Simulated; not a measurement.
Input

```yaml
crystal:
  lattice:
    - [5.9145691493, 0.0, 0.0]
    - [-2.9572845747, 5.1221671358, 0.0]
    - [0.0, 0.0, 3.5742689942]
  atoms:
    - { symbol: Pb, position: [0.0, 0.0, 0.0] }
    - { symbol: Pb, position: [0.3333333333, 0.6666666667, 0.5] }
    - { symbol: Pb, position: [0.6666666667, 0.3333333333, 0.5] }
hamiltonian:
  xc: pbe
  pseudopotentials:
    kind: paw
    paw:
      Pb: "pseudopotentials/Pb.paw"
basis:
  ecutwfc: 420
  fft_grid_basis: typed
kpoints:
  mp_grid: { grid: [7, 7, 10], shift: [0, 0, 0] }
magnetization:
  spin_polarized: false
scf:
  occupations: { method: fermi_dirac, width: 0.1 }
  lower_state_search: "off"
output:
  stress: true
```

Output

```
Engine: dft, x86_64-unknown-linux-gnu
Pseudopotentials: kind: paw
Pseudopotential: Pb, paw, valence charge 14, recommended cutoff 420 eV (normal) 
Functional definition: PBE
  parameter kappa = 0.804
  parameter beta = 0.06672455060314922
  exchange = pbe_x(kappa = kappa, mu = beta*pi^2/3)
  correlation = pbe_c(beta = beta)
Crystal: 3 atoms, lattice volume = 108.284 Å³
Basis set: ecut = 420 eV, 2123 PW (Γ)
Bands: 25, of which v1, the nominal top of the filled ones, is band 21 counted from 1 (20 counted from 0)
Symmetry: 24 space group operations
Space group: P6/mmm (ITA 191), of the structure as read, at distance tolerance 4.8e-5 Å
k-points: 48 of 490
Non-local potential: Pb, projectors of the file, l = 0: 2, l = 1: 2, l = 2: 2, l = 3: 2
PAW form: soft (Blöchl's): semilocal exchange-correlation on the pseudo side does not see the compensation charge
PAW one-centre angular grid: Pb, 590 points (default); XC on 64 Gauss nodes
Initial density: superposition of atomic densities (neutral atoms: chi_scale 0, normalization atom), corrected by the library's trained network
Initial wavefunctions: pseudopotential atomic-orbital guess
Functional: x = pbe(κ = 0.804, μ = 0.2195149727645171), c = pbe(β = 0.06672455060314922)
SCF iter   1: F=—  HF=-35718.980544 eV  |F-HF|=—  |Δ(HF+E_count)|=         —  Δρ=1.15e-3  dr2=3.26e-3  ethr=1.77e-3  ⟨swp⟩=8.9  Hψ=12733  notcnv=0  defer=10
automatic band count: the SCF goes on with 29 bands, as 25 were too few: the levels above may hold too much charge
SCF iter   2: F=—  HF=-35718.977313 eV  |F-HF|=—  |Δ(HF+E_count)|=   3.23e-3  Δρ=7.99e-4  dr2=1.42e-3  ethr=7.76e-6  ⟨swp⟩=2.1  Hψ=2685  notcnv=0  defer=15
SCF iter   3: F=—  HF=-35718.977161 eV  |F-HF|=—  |Δ(HF+E_count)|=   1.52e-4  Δρ=3.08e-4  dr2=1.53e-4  ethr=3.37e-6  ⟨swp⟩=2.4  Hψ=1922  notcnv=0  defer=15
SCF iter   4: F=—  HF=-35718.977115 eV  |F-HF|=—  |Δ(HF+E_count)|=   4.65e-5  Δρ=1.74e-4  dr2=2.88e-5  ethr=3.65e-7  ⟨swp⟩=2.6  Hψ=1937  notcnv=0  defer=15
SCF iter   5: F=—  HF=-35718.977106 eV  |F-HF|=—  |Δ(HF+E_count)|=   8.60e-6  Δρ=2.41e-5  dr2=9.99e-7  ethr=6.86e-8  ⟨swp⟩=2.0  Hψ=2351  notcnv=0  defer=15
SCF iter   6: F=—  HF=-35718.977106 eV  |F-HF|=—  |Δ(HF+E_count)|=   1.32e-7  Δρ=8.17e-6  dr2=1.03e-7  ethr=2.38e-9  ⟨swp⟩=2.1  Hψ=1638  notcnv=0  defer=15
SCF iter   7: F=-35718.977106 eV  HF=-35718.977106 eV  |F-HF|=6.98e-10  |Δ(HF+E_count)|=  4.22e-10  Δρ=1.62e-6  dr2=3.61e-9  ethr=2.38e-10  ⟨swp⟩=4.0  Hψ=3920  notcnv=0
SCF 1 converged in 7 iterations: F = -35718.977106 eV  dr2 = 3.61e-9
SCF converged after 7 iterations
Free energy (F): -35718.977106 eV
Harris-Foulkes:  -35718.977106 eV  (|F-HF|=6.98e-10)
Internal energy: -35718.910085 eV  (E = F + TS)
E sigma→0 (E₀):  -35718.943596 eV
Entropy (-TS):   -0.067021 eV (-22.340 meV/atom)
Fermi energy:    8.508764 eV
--- Per-component energies (eV) ---
  E_band       = -206.095798
  E_kinetic    = 861.035887
  E_local      = -3398.735196  (includes V_loc(G=0)·N_el)
  E_nonlocal   = 1048.478403
  E_hartree    = 1339.959905
  E_xc         = -659.524059
  E_vxc        = -393.625145  (∫ρ·V_xc dr)
  E_paw        = -31216.054991  (= ΣΔE_a)
  E_vpaw       = -1003.169384  (= ΣTr[D̂ρ^β])
  E_aug_tail   = 0.000148  (compensation charges beyond the density's cutoff)
  E_ewald      = -3694.070183
  E_smearing   = -0.067021  (= −TS)
  E_closure    = 0.000000  (closes the sum)
  Σ components = -35718.977106   (vs F -35718.977106, Δ=0.00e0)
--- Stress (GPa, compression-positive) ---
       -3.047365       0.000000      -0.000000
        0.000000      -3.047365       0.000000
       -0.000000       0.000000      -3.719420
  P = ⅓ Tr σ = -3.2714 GPa (-32.714 kbar)
```

Timing: the PBE equation of state behind this (3 atoms in its input) needed 9 s (wall time) on one thread (processor not recorded). The program was a development build.
